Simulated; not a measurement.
LiNi2Sn: reading a single point

```yaml
crystal:
  lattice:
    - [4.07212, 0.00000, 0.00000]
    - [2.05629, 3.55391, 0.00000]
    - [0.00000, 0.00000, 19.53925]
  atoms:
    - { symbol: Ni, position: [0.53453, 0.52154, 0.56498] }
    - { symbol: Ni, position: [0.84096, 0.86087, 0.47687] }
    - { symbol: Li, position: [0.55440, 0.54085, 0.43502] }
    - { symbol: Sn, position: [0.22016, 0.20707, 0.51964] }
```

Method: r2SCAN, dipole correction along c, collinear spin; PAW, plane waves to 500 eV, 5×5×1 Γ-centred mesh, fermi-dirac occupations (width 0.1334 eV), atoms fixed.

The state carries no moments; the state need not be the lowest.

Problem. What do density and ELF say about some of the short contacts?

Solution. Ni–Li at 2.30 Å: least valence density 0.14 e/Å³ and ELF 0.05 there. Ni–Sn at 2.35 Å: least valence density 0.52 e/Å³ and ELF 0.33 there. These are pseudo-fields; inside the PAW spheres they differ from the all-electron ones.

Problem. Is there a gap?

Solution. It is a metal, with about 3.8 states/eV a cell as the mean within 0.25 eV of the Fermi level, mostly Ni d (57 %), Sn p (19 %) and Ni s (12 %).

Problem. How is the charge shared?

Solution. Bader charges in e: Li +0.86, Ni -0.68 to -0.13, Sn -0.04. In the mean Li gives up most and Ni takes most.

Problem. What is the formation energy?

Solution. 0.58 eV an atom against the elements' usual phases (free molecules for gases, crystals otherwise, with no correction for O₂ or N₂), so at this geometry it isn't bound against them. Relaxing would lower it.

Origin: a slab in vacuum, so it need not be a known compound. Caveats: the exchange-correlation potential is rough where the density is thin; the k mesh is coarse if the cell is a metal; atoms or cell far from equilibrium; stress is the mean over slab and vacuum.

Timing: the run behind this (4 atoms in its input) took 7.5 min of wall time on one thread (processor not recorded). The program was a development build.
